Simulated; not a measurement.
What does the program print for the nuclei with this input?

The cell is a COD entry, its atoms then relaxed with PBE in this cell.

```yaml
crystal:
  lattice:
    - [6.516, 0.0, 0.0]
    - [0.0, 4.518, 0.0]
    - [-0.4394410927, 0.0, 14.3012501386]
  atoms:
    - { symbol: Tl, position: [0.2649730814, 0.0100305534, 0.1310411485] }
    - { symbol: Tl, position: [0.7350269186, 0.5100305534, 0.3689588515] }
    - { symbol: Tl, position: [0.7350269186, 0.9899694466, 0.8689588515] }
    - { symbol: Tl, position: [0.2649730814, 0.4899694466, 0.6310411485] }
    - { symbol: H, position: [0.7596920893, 1.0232391835, 0.1821075962] }
    - { symbol: H, position: [0.2403079107, 0.5232391835, 0.3178924038] }
    - { symbol: H, position: [0.2403079107, -0.0232391835, 0.8178924038] }
    - { symbol: H, position: [0.7596920893, 0.4767608165, 0.6821075962] }
    - { symbol: H, position: [0.5, 0.5, 0.0] }
    - { symbol: H, position: [0.5, 0.0, 0.5] }
    - { symbol: H, position: [0.0, 0.5, 0.0] }
    - { symbol: H, position: [0.0, 0.0, 0.5] }
    - { symbol: P, position: [0.7587298017, 0.4863572232, 0.1212174555] }
    - { symbol: P, position: [0.2412701983, 0.9863572232, 0.3787825445] }
    - { symbol: P, position: [0.2412701983, 0.5136427768, 0.8787825445] }
    - { symbol: P, position: [0.7587298017, 0.0136427768, 0.6212174555] }
    - { symbol: O, position: [0.6601600347, 0.7301890824, 0.1792528584] }
    - { symbol: O, position: [0.3398399653, 0.2301890824, 0.3207471416] }
    - { symbol: O, position: [0.3398399653, 0.2698109176, 0.8207471416] }
    - { symbol: O, position: [0.6601600347, 0.7698109176, 0.6792528584] }
    - { symbol: O, position: [0.6073967074, 0.3418174714, 0.0483685051] }
    - { symbol: O, position: [0.3926032926, 0.8418174714, 0.4516314949] }
    - { symbol: O, position: [0.3926032926, 0.6581825286, 0.9516314949] }
    - { symbol: O, position: [0.6073967074, 0.1581825286, 0.5483685051] }
    - { symbol: O, position: [0.83358944, 0.2278468642, 0.1897247822] }
    - { symbol: O, position: [0.16641056, 0.7278468642, 0.3102752178] }
    - { symbol: O, position: [0.16641056, 0.7721531358, 0.8102752178] }
    - { symbol: O, position: [0.83358944, 0.2721531358, 0.6897247822] }
    - { symbol: O, position: [0.9512997405, 0.6096955159, 0.072634632] }
    - { symbol: O, position: [0.0487002595, 0.1096955159, 0.427365368] }
    - { symbol: O, position: [0.0487002595, 0.3903044841, 0.927365368] }
    - { symbol: O, position: [0.9512997405, 0.8903044841, 0.572634632] }
kpoints:
  mp_grid: { grid: [3, 5, 2] }
scf:
  occupations: { method: fermi_dirac, width: 0.02 }
hamiltonian:
  xc: r2scan
  pseudopotentials: { kind: paw }
output:
  forces: true
  stress: true
  populations: true
  efg:
    quadrupole_moments_barn: { H: 0.00285783, O: -0.02558 }
    contact_densities: true
```

```sh
dft run input.yaml --threads 1 --pin off --max-ram 3072MiB --backend cpu --events-out ev --progress --plain --runs-dir out
```

Of the output, the block on the nuclei alone is shown; the set-up, the SCF iterations, energies, forces and stress are cut. One atom of each set with nearly equal values is shown.

```
--- PAW observables at the nuclei: V_zz in 10²¹ V/m², potentials from the cell's mean, atoms counted from 1 ---
  atom   1  Tl V_zz =    +5.995320   η = 0.6229   by run symmetry: allowed
            electrostatic potential = -17128.421477 V   contact ρ = 15277573.994522 e/Å³
  atom   5  H  V_zz =    +1.634339   η = 0.1175   by run symmetry: allowed   C_q = +0.1129 MHz
            electrostatic potential = -37.323525 V   contact ρ = 2.359897 e/Å³
  atom   9  H  V_zz =    +0.425783   η = 0.5297   by run symmetry: allowed   C_q = +0.0294 MHz
            electrostatic potential = -37.097816 V   contact ρ = 2.104783 e/Å³
  atom  11  H  V_zz =    +0.438690   η = 0.5849   by run symmetry: allowed   C_q = +0.0303 MHz
            electrostatic potential = -37.199751 V   contact ρ = 2.110261 e/Å³
  atom  13  P  V_zz =    -2.280447   η = 0.7909   by run symmetry: allowed
            electrostatic potential = -1487.889557 V   contact ρ = 15982.737942 e/Å³
  atom  17  O  V_zz =    +8.523194   η = 0.1263   by run symmetry: allowed   C_q = -5.2718 MHz
            electrostatic potential = -620.611671 V   contact ρ = 2152.142193 e/Å³
  atom  21  O  V_zz =    +9.480503   η = 0.4789   by run symmetry: allowed   C_q = -5.8639 MHz
            electrostatic potential = -620.164882 V   contact ρ = 2151.468526 e/Å³
  atom  25  O  V_zz =   +11.085990   η = 0.6800   by run symmetry: allowed   C_q = -6.8569 MHz
            electrostatic potential = -619.701935 V   contact ρ = 2150.639206 e/Å³
  atom  29  O  V_zz =    +9.567066   η = 0.5056   by run symmetry: allowed   C_q = -5.9174 MHz
            electrostatic potential = -620.223238 V   contact ρ = 2151.345062 e/Å³
```

The run took 62 s of wall time (63 s of CPU time) and 1.7 GiB at its peak, on 1 thread of Intel Xeon 6975P-C (Granite Rapids) (x86_64; 16 cores open to the job, memory cap 3.0 GiB, no GPU), a shared host with a load of 0.3 a core.

The largest force is 0.6 eV/Å, so the atoms aren't at the calculated equilibrium and relaxing them would move these values. Spin–orbit coupling is left out, which by the program's warning shifts gradients at and beside Tl by some per cent, and by up to a factor of two.
